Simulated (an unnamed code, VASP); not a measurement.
**CsH: VASP beside the unnamed code**

```
Cs H
1.0
     0.00000    3.49517    3.50811
     3.49517    0.00000    3.50811
     3.49517    3.49517    0.00000
Cs H
1 1
Direct
  0.00000 0.00000 0.00000
  0.25000 0.25000 0.25000
```

Change from the starting cell: uniaxial_z strain +0.4%.

Alike in both runs: task single point; functional PBE; k mesh 6 × 6 × 6; occupations fermi-dirac, width 0.02 eV; no spin polarisation.

|  | VASP | unnamed code |
| --- | --- | --- |
| version | VASP 6.6.1 | unnamed code |
| potentials or method | VASP PAW PBE potentials, release 64 (Cs_sv, H) | plane waves, PAW |
| plane-wave cutoff (eV) | 520 | 420 |
| valence electrons in the cell | 10 | 10 |

|  | VASP | unnamed code | unnamed code less VASP |
| --- | --- | --- | --- |
| gap on the k mesh at the Fermi level (eV) | 2.88 | 2.88 | +0.002 |
| pressure (GPa) | 0.0 | 0.0 | +0.01 |

With one functional, cell and mesh, what is left measures potentials, basis and numerics.

Caveats: spin-orbit coupling is left out, which moves the levels of the heavy elements. A k mesh can miss the band edges.
